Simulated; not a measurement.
# Sr$_{2}$FeNi$_{2}$Pt$_{4}$: reading a single point

```yaml
crystal:
  lattice:
    - [4.02287, 0.01405, 0.05025]
    - [1.97933, -9.22218, 0.05525]
    - [-0.05494, 0.01442, -4.39149]
  atoms:
    - { symbol: Sr, position: [0.33559, 0.34393, 0.71868] }
    - { symbol: Sr, position: [0.65249, 0.67592, 0.25483] }
    - { symbol: Ni, position: [0.05788, 0.88215, 0.75617] }
    - { symbol: Ni, position: [0.92916, 0.11757, 0.24189] }
    - { symbol: Pt, position: [0.93668, 0.10520, 0.75540] }
    - { symbol: Pt, position: [0.05603, 0.89306, 0.25294] }
    - { symbol: Pt, position: [0.17385, 0.64171, 0.73988] }
    - { symbol: Pt, position: [0.83290, 0.36597, 0.23939] }
    - { symbol: Fe, position: [0.48964, 0.97872, 0.71484] }
```

Level: r2SCAN, no spin polarisation; 500 eV; 5×2×4 (shifted by 0, 0, 0.5 steps) mesh; fermi-dirac occupations (width 0.1373 eV); the program, fixed geometry.

Problem. What do density and ELF say about some of the short contacts?

Solution. Ni–Pt at 2.06 Å: least valence density 1.02 e/Å³ and ELF 0.28 there. Ni–Fe at 2.13 Å: least valence density 0.63 e/Å³ and ELF 0.23 there. Pt–Fe at 2.31 Å: least valence density 0.65 e/Å³ and ELF 0.24 there. Both are smooth PAW fields, read partly inside the augmentation spheres.

Problem. What is the formation energy?

Solution. 0.76 eV an atom against the elements' usual phases (free molecules for gases, crystals otherwise, with no correction for O₂ or N₂), so at this geometry it isn't bound against them. Relaxing would lower it.

Problem. Where is the largest force?

Solution. The largest is on Pt5: 7.29 eV/Å, components (-0.31, -7.17, 1.27). It makes 170° with the line to a nearest neighbour, Ni3 at 2.06 Å, pointing away from it.

Problem. Metal or insulator?

Solution. It is a metal, with about 11 states/eV a cell as the mean within 0.25 eV of the Fermi level, mostly Fe d (46 %), Ni d (25 %) and Pt d (20 %).

Problem. Which element gives electrons and which takes them?

Solution. Bader charges in e: Sr +1.33, Fe +0.46, Ni +0.05 to +0.27, Pt -1.10 to -0.60. In the mean Sr gives up most and Pt takes most.

Problem. What does the stress say?

Solution. The pressure is 30.7 GPa (compression positive), so with the atoms held at these fractions the cell would first expand; the forces are large, so a full relaxation may end otherwise. The principal stresses 14.7, 31.3, 46.0 GPa differ, so its shape would change too.

Origin: a cell with a point defect, so it need not be a known compound. Caveats: no spin polarisation, so a magnetic state may lie lower; the k mesh is coarse if the cell is a metal; atoms or cell far from equilibrium.

Time and hardware: the run behind this (9 atoms in its input) took 3.8 min (wall time) on 2 threads (processor not recorded). The program was a development build.
